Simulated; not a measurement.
Method: DFT PBE, scalar-relativistic, plane waves, PAW. All cells share a 420 eV cutoff and Γ-centred k meshes spaced about 0.3 Å⁻¹ or finer (0.25 for metals, 2π included). No spin polarisation.

These are static total energies at zero pressure.

Two relaxed structures of Be7Te:

A.

```cif
data_structure
_symmetry_space_group_name_H-M 'P-3'
_symmetry_Int_Tables_number 147
_cell_length_a 3.8826
_cell_length_b 3.8826
_cell_length_c 14.2516
_cell_angle_alpha 90.000
_cell_angle_beta 90.000
_cell_angle_gamma 120.000
_cell_volume 186.05
loop_
_atom_site_label
_atom_site_type_symbol
_atom_site_symmetry_multiplicity
_atom_site_Wyckoff_symbol
_atom_site_fract_x
_atom_site_fract_y
_atom_site_fract_z
_atom_site_occupancy
Be1 Be 6 g 0.00449 0.33900 0.19006 1
Be2 Be 2 d 0.33333 0.66667 0.32296 1
Be3 Be 6 g 0.33374 0.00049 0.93711 1
Te1 Te 2 c 0.00000 0.00000 0.60986 1
```

B.

```cif
data_structure
_symmetry_space_group_name_H-M 'P1'
_symmetry_Int_Tables_number 1
_cell_length_a 3.7748
_cell_length_b 4.3552
_cell_length_c 5.9177
_cell_angle_alpha 101.597
_cell_angle_beta 97.887
_cell_angle_gamma 90.424
_cell_volume 94.34
loop_
_atom_site_label
_atom_site_type_symbol
_atom_site_symmetry_multiplicity
_atom_site_Wyckoff_symbol
_atom_site_fract_x
_atom_site_fract_y
_atom_site_fract_z
_atom_site_occupancy
Be1 Be 1 a 0.43024 0.15109 0.03879 1
Be2 Be 1 a 0.38373 0.82259 0.67943 1
Be3 Be 1 a 0.31120 0.47142 0.36876 1
Be4 Be 1 a 0.31002 0.98449 0.36416 1
Be5 Be 1 a 0.48215 0.30681 0.70775 1
Be6 Be 1 a 0.80155 0.23510 0.39014 1
Be7 Be 1 a 0.81632 0.74619 0.42524 1
Te1 Te 1 a 0.04076 0.61316 0.94681 1
```

Question: Which form is favoured at zero pressure, and by what margin per atom?

Answer: A is lower, by 271 meV/atom. A has space group P-3 (No. 147), 11.6 Å³/atom and no gap on its mesh; B has space group P1 (No. 1), 11.8 Å³/atom and no gap. Counting Be atoms around Te (those within 1.25 times the shortest such distance or 1.15 times the sum of covalent radii; a plus sign parts nearer from farther groups), A has Te 3 and B has Te 7+2. Even the lower one lies +0.06 eV/atom against the reference forms of the elements (uncorrected), so neither is stable at this level. Both come from trial cells of a structure search.

Spin–orbit coupling, which can matter for Te, is left out. With atoms moved at random, A came back. B had no clear such test and can be a saddle point.

Structure A is favoured because it largely separates the two kinds of bonding. Its close-packed Be slabs resemble elemental beryllium and keep their delocalised metallic bonding, while Te sits outside them, bound to three Be atoms of a sparser outer layer at about the distance found in BeTe. In B, Te is embedded among the Be atoms and interrupts that network. The large Te atom fits poorly there, and its extra Be contacts probably don't repay the lost Be–Be bonding. Packing density explains little, as the volumes per atom are nearly equal.

The Te layers of A don't face each other across an ordinary van der Waals gap. Te atoms of adjacent slabs lie directly opposite one another, closer than a nonbonded contact but well beyond a single bond, which suggests weak Te–Te interaction. The slab-like segregation also hints at the likely fate of this composition: the relevant competitor is beryllium plus zinc-blende BeTe, a strongly bound compound, so the energy relative to the elements understates the drive to decompose.

Wall time of the runs, where recorded: PBE cell relaxation (2 runs, 8 to 16 atoms), 2.7 to 4.2 min each on one thread; PBE phonon run, 24 min on 3 threads. They ran on Intel Xeon at 2.7 GHz. Launch command of the longest: `dft run input.yaml --threads 3 --pin off --max-ram 7680MiB --backend cpu --events-out ev --progress --plain --runs-dir out`. Each time covers all that its run computed. The hosts were shared with other jobs. The program was a development build.
